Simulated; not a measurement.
All numbers below come from DFT PBE, scalar-relativistic, plane waves, PAW. All cells share a 420 eV cutoff and Γ-centred k meshes spaced at most about 0.3 Å⁻¹ (about 0.25 or finer for metals, 2π included). No spin polarisation.

All energies are static (0 K, no zero-point motion).

Compare these two cells of Ge3Te2O, each relaxed at this level.

A.

```xyz
12
Lattice="4.1421 0.0000 0.0000 0.0000 4.1421 0.0000 0.0000 0.0000 18.5881" Properties=species:S:1:pos:R:3 pbc="T T T"
Ge    0.0000    2.0711   11.1566
Ge    0.0000    2.0711    5.0172
Ge    0.0000    2.0711   17.7886
Ge    2.0711    0.0000    0.7995
Ge    2.0711    0.0000    7.4314
Ge    2.0711    0.0000   13.5709
Te    0.0000    2.0711    7.7763
Te    0.0000    2.0711   13.9581
Te    2.0711    0.0000   10.8118
Te    2.0711    0.0000    4.6299
O     2.0711    2.0711    0.0000
O     0.0000    0.0000    0.0000
```

B.

```xyz
6
Lattice="-2.0572 2.1133 8.4880 2.0572 -2.1133 8.4880 2.0572 2.1133 -8.4880" Properties=species:S:1:pos:R:3 pbc="T T T"
Ge    0.0000    0.0000   10.6684
Ge    0.0000    2.1133    4.5849
Ge    0.0000    0.0000    8.0164
Te    2.0572    0.0000    4.2007
Te    0.0000    0.0000   16.5234
O     0.0000    2.1133    2.6901
```

Question: Which is lower in energy, and by how much?

Answer: A is lower, by 82 meV/atom. A has space group P4/nmm (No. 129), 26.6 Å³/atom and a gap of 0.49 eV on its mesh; B has space group Imm2 (No. 44), 24.6 Å³/atom and no gap. Counting Ge or Te atoms around O (for each partner element, those within 1.25 times its shortest distance or 1.15 times the sum of covalent radii, where it is the nearest in units of that sum or under 1.3; the shortest distance is added where it exceeds 1.18 times the sum of covalent radii), A has O 4 from 2.2 Å and B has O 3. In A, Ge on its first site has 5 Te at 2.80–2.95 Å and 1 Te at 3.38 Å; around Te on its first site lie 1 Ge at 2.76 Å, 4 Ge at 2.95 Å and 1 Ge at 3.38 Å; around O lie 4 Ge at 2.22 Å and 4 O at 2.93 Å; 3 more sites not described. In B, Ge on its first site is surrounded by 2 O at 2.12 Å, 1 Ge at 2.65 Å and 2 Te at 2.92 Å; Te on its first site has 6 Ge at 2.92–2.97 Å and 4 O at 3.31 Å; O has 1 Ge at 1.89 Å, 2 Ge at 2.12 Å and 4 Te at 3.31 Å; 3 more sites not described. Both come from invented guesses.

No dispersion correction is applied, so the spacing and binding between layers, chains or molecules are poorly described (P4/nmm, Imm2), and this can change margins and order among such cells. Spin–orbit coupling, which can matter for Te, is left out. Kohn–Sham gaps at this level usually fall short of measured ones. The missing spin–orbit coupling can work the other way here. The zero gap of Imm2 may come from the functional, which often closes small gaps. Cells relaxed within their symmetry can be saddle points.
